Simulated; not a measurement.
# AgF: the cell at several levels of theory

One table from this session's results is given with a row withheld; the runs are named, their logs left out.

The runs shown are made with an electronic-structure code. PAW datasets, plane waves, zero pressure. (Calculated; spin-unpolarised; the phase may be known or hypothetical.)

**The structure to begin with**

This is the cell as the run starts from it, not yet at rest; its lengths are not the crystal's.

Space group P6_3/mmc (No. 194), hexagonal; a = 3.176 Å, c = 3.970 Å in the conventional setting, 8.67 Å³ an atom. Ag has 5 F at 1.83–1.99 Å; F has 5 Ag at 1.83–1.99 Å.

The structure in full:

```cif
data_structure
_symmetry_space_group_name_H-M 'P 1'
_symmetry_Int_Tables_number 1
_cell_length_a 3.1763
_cell_length_b 3.1763
_cell_length_c 3.9702
_cell_angle_alpha 90.000
_cell_angle_beta 90.000
_cell_angle_gamma 120.000
_cell_volume 34.69
loop_
_atom_site_label
_atom_site_type_symbol
_atom_site_fract_x
_atom_site_fract_y
_atom_site_fract_z
_atom_site_occupancy
Ag1 Ag 0.33333 0.66667 0.25000 1
Ag2 Ag 0.66667 0.33333 0.75000 1
F1 F 0.66667 0.33333 0.25000 1
F2 F 0.33333 0.66667 0.75000 1
```

Set-up of the first run:

The input, input.yaml:

```yaml
crystal:
  lattice:
    - [3.176317996, 0.0, 0.0]
    - [-1.588158998, 2.750772075, 0.0]
    - [0.0, 0.0, 3.9701865]
  atoms:
    - { symbol: Ag, position: [0.3333333333, 0.6666666667, 0.25] }
    - { symbol: Ag, position: [0.6666666667, 0.3333333333, 0.75] }
    - { symbol: F, position: [0.6666666667, 0.3333333333, 0.25] }
    - { symbol: F, position: [0.3333333333, 0.6666666667, 0.75] }
kpoints:
  mp_grid: { grid: [12, 12, 6] }
hamiltonian:
  xc: pbe
scf:
  occupations: { method: fermi_dirac, width: 0.02 }
relax:
  f_tol: 0.005
  cell: {}
```

Steps of the session up to this table: PBE: cell and atoms; Relaxation with r2SCAN; Relaxing with PBEsol; LDA: cell and atoms; Relaxation with HSE06.

One of the session's tables, all rows but one given; the rest of the session is left out.

```
 level  a (Å)  c (Å)  volume (Å³/atom)
   PBE  4.187  5.006            19.006
r2SCAN  4.117  4.859            17.834
PBEsol  4.100  4.830            17.580
   LDA      ?      ?                 ?
 HSE06  4.161  4.988            18.697
```

Q: Estimate the row for LDA from the others.

**Answer.** a (Å): 4.005; c (Å): 4.732; volume (Å³/atom): 16.434. In the column «a (Å)» it is the lowest.

In words: From the start to the first minimum the volume moved by +119.2 %. The volume runs from LDA (least) to PBE (most), a spread of 15.7 %, or 5.0 % in length if all axes shared it alike. The meshes differ: PBE 12×12×6, r2SCAN 6×6×6, PBEsol 6×6×6, LDA 6×6×6, HSE06 6×6×4.

Wall times with 4 atoms in the input: PBEsol relaxation, 14 s; LDA relaxation, 15 s; r2SCAN relaxation, 26 s; PBE relaxation, 89 s; HSE06 relaxation, 5.4 min. They ran on 2 threads (processor not recorded). This isn't a like-for-like benchmark. The program was a development build.
